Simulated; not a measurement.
Structure optimisation: vanadium, dhcp

Method: DFT, PBE, plane waves (420 eV) with PAW, scalar-relativistic.

k-point mesh 13×13×4, Fermi-Dirac smearing 0.05 eV, starting moments 1.00 ×4 μB. Cell and atoms relax.

Starting structure:

```yaml
crystal:
  lattice:
    - [2.6940739632, 0.0, 0.0]
    - [-1.3470369816, 2.3331364918, 0.0]
    - [0.0, 0.0, 8.7988455638]
  atoms:
    - { symbol: V, position: [0.0, 0.0, 0.0], spin: 1.0 }
    - { symbol: V, position: [0.0, 0.0, 0.5], spin: 1.0 }
    - { symbol: V, position: [0.3333333333, 0.6666666667, 0.25], spin: 1.0 }
    - { symbol: V, position: [0.6666666667, 0.3333333333, 0.75], spin: 1.0 }
hamiltonian:
  xc: pbe
  pseudopotentials:
    kind: paw
    paw:
      V: "pseudopotentials/V.paw"
basis:
  ecutwfc: 420
  fft_grid_basis: typed
kpoints:
  mp_grid: { grid: [13, 13, 4], shift: [0, 0, 0] }
magnetization:
  spin_polarized: true
scf:
  occupations: { method: fermi_dirac, width: 0.05 }
relax:
  max_steps: 60
  f_tol: 0.01
  cell: {}
```

Q: The pressure at the start is 0.6 GPa. By how much does the volume change?

A: From 13.83 to 13.85 Å³ per atom, 0.1 %. The final cell has a = 2.630 Å, c = 9.250 Å (c/a = 3.518).

Q: How much energy does the relaxation gain?

A: 10.4 meV per atom.

Path of the relaxation (the plane waves are chosen anew near the end, which can shift the energy a little):

```json
{"step": "0", "E − E(final) (meV/atom)": "10.38", "V (Å³/atom)": "13.827", "P (GPa)": "0.64", "max force (eV/Å)": "0.000"}
{"step": "1", "E − E(final) (meV/atom)": "6.58", "V (Å³/atom)": "13.888", "P (GPa)": "-0.21", "max force (eV/Å)": "0.000"}
{"step": "2", "E − E(final) (meV/atom)": "1.37", "V (Å³/atom)": "13.901", "P (GPa)": "-0.57", "max force (eV/Å)": "0.000"}
{"step": "3", "E − E(final) (meV/atom)": "0.21", "V (Å³/atom)": "13.844", "P (GPa)": "0.01", "max force (eV/Å)": "0.000"}
{"step": "4", "E − E(final) (meV/atom)": "0.20", "V (Å³/atom)": "13.848", "P (GPa)": "-0.06", "max force (eV/Å)": "0.000"}
{"step": "5", "E − E(final) (meV/atom)": "0.20", "V (Å³/atom)": "13.844", "P (GPa)": "0.00", "max force (eV/Å)": "0.000"}
{"step": "6", "E − E(final) (meV/atom)": "0.00", "V (Å³/atom)": "13.844", "P (GPa)": "0.05", "max force (eV/Å)": "0.000"}
{"step": "7", "E − E(final) (meV/atom)": "0.00", "V (Å³/atom)": "13.847", "P (GPa)": "0.00", "max force (eV/Å)": "0.000"}
{"step": "8", "E − E(final) (meV/atom)": "0.00", "V (Å³/atom)": "13.847", "P (GPa)": "0.00", "max force (eV/Å)": "0.000"}
```

Q: Which magnetic state does it end in?

A: non-magnetic.

A run of the PBE relaxation behind this (4 atoms in its input) took 87 s (wall time) on 2 threads of Arm Neoverse V1, with a peak memory of 0.46 GiB. Command: `dft run input.yaml --threads 2 --pin off --max-ram 6144MiB --backend cpu --events-out ev --progress --plain --runs-dir out`. The host was shared, and the program was a development build.
